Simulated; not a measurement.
Computed with DFT PBE, scalar-relativistic, plane waves, PAW. All cells share a 420 eV cutoff and Γ-centred k meshes spaced at most about 0.3 Å⁻¹ (about 0.25 or finer for metals, 2π included). No spin polarisation.

Each guess is relaxed in cell and atoms at zero pressure, on a coarse mesh first where it starts far from rest and then on a converged one. The steps can't lower the symmetry of the start, but it can rise. Energies are static (0 K, no zero-point motion).

Two unrelaxed guesses for ZrF:

Guess 1.

Space group R-3m:H (No. 166). a = 2.664 Å, b = 2.664 Å, c = 12.921 Å, α = 90.00°, β = 90.00°, γ = 120.00°
```json
{"atom": "Zr", "site": "3b", "symmetry": "-3m", "x": "0.6667", "y": "0.3333", "z": "0.8333"}
{"atom": "F", "site": "3a", "symmetry": "-3m", "x": "0.0000", "y": "0.0000", "z": "0.0000"}
```

Guess 2.

Space group Cmmm (No. 65). a = 2.941 Å, b = 4.160 Å, c = 4.177 Å, α = 90.00°, β = 90.00°, γ = 90.00°
```
atom  site  symmetry       x       y       z
  Zr    2c       mmm  0.5000  0.0000  0.5000
   F    2a       mmm  0.0000  0.0000  0.0000
```

Question: Which guess leads to the lower structure, and by how much?

Answer: Guess 2 ends lower, by 198 meV/atom. Guess 1: R-3m at 13.2 Å³/atom → R-3m at 15.1 Å³/atom; Guess 2: Cmmm at 12.8 Å³/atom → Cmmm at 16.3 Å³/atom. Counting F atoms around Zr (those within 1.25 times the shortest such distance or 1.15 times the sum of covalent radii), the end of guess 1 has Zr 6 and the end of guess 2 has Zr 4. End of guess 1. Conventional cell: a = 3.022 Å, c = 11.466 Å. Zr is surrounded by 6 F at 2.59 Å and 6 Zr at 3.02 Å; F has 6 Zr at 2.59 Å and 6 F at 3.02 Å. End of guess 2. Conventional cell: a = 2.738 Å, b = 6.114 Å, c = 3.890 Å. Zr has 4 F at 2.38 Å and 2 Zr at 2.74 Å; around F lie 4 Zr at 2.38 Å and 2 F at 2.74 Å.

Ends held by symmetry can be saddle points. Neither end is the lowest form computed: that has the litharge type, space group P4/nmm (No. 129) and lies 0.49 eV/atom below the better end. In Cmmm, R-3m an odd number of electrons in the primitive cell allows no gap without spin; a larger cell or a magnetic state could open one. A magnetic state wasn't ruled out in cells without spin, among them Cmmm, R-3m. Some structure types and database cells were kept out of the candidates from the start, so a known form may be missing.
